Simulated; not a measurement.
Input of a run:

Contents of input.yaml:

```yaml
crystal:
  lattice:
    - [3.42205097, 0.0, 0.0]
    - [0.0, 3.42205097, 0.0]
    - [0.0, 0.0, 4.26046148]
  atoms:
    - { symbol: Cu, position: [0.0, 0.5, 0.0] }
    - { symbol: Cu, position: [0.5, 0.0, 0.5] }
    - { symbol: O, position: [0.0, 0.0, 0.25] }
    - { symbol: O, position: [0.0, 0.0, 0.75] }
hamiltonian:
  xc: pbe
  pseudopotentials: { kind: paw }
kpoints:
  mp_grid: { grid: [8, 8, 6] }
  band_path:
    path:
      - [[0.0, 0.0, 0.0], [0.0, 0.5, 0.0], [0.5, 0.5, 0.0], [0.0, 0.0, 0.0], [0.0, 0.0, 0.5], [0.0, 0.5, 0.5], [0.5, 0.5, 0.5], [0.0, 0.0, 0.5]]
      - [[0.0, 0.5, 0.0], [0.0, 0.5, 0.5]]
      - [[0.5, 0.5, 0.0], [0.5, 0.5, 0.5]]
    npoints: 14
scf:
  occupations: { method: fermi_dirac, width: 0.05 }
  n_extra_bands: 10
output:
  forces: true
  stress: true
  eigenvalues: true
  fatbands: true
```

Potentials or basis: built-in PAW.

The run is started by

```console
$ dft run input.yaml --threads 2 --pin off --max-ram 5632MiB --backend cpu --events-out ev --progress --plain --runs-dir out
```

Question: Estimate the pressure.

Answer: -2.8 GPa.

Question: Estimate the band gap on the k mesh.

Answer: None (metal or under the smearing width).

Stress tensor (GPa, compression positive):
```
-14.85   0.00   0.00
  0.00 -14.85   0.00
  0.00   0.00  21.38
```

Caveat: the pressure holds a Pulay correction of +0.6 GPa for the finite cutoff; the run has no spin polarisation; semilocal functionals often make such compounds metallic where correlation or magnetic order opens a gap, which also shifts bond lengths. With open d or f shells a metallic result of PBE can be an artefact of self-interaction; +U or a hybrid may open a gap.

Run time: the PBE band structure behind this (4 atoms in its input) took 8.3 s (wall time) on 2 threads of Intel Xeon Platinum 8259CL (Skylake/Cascade Lake), with a peak memory of 0.44 GiB. The host was shared, and the program was a development build.
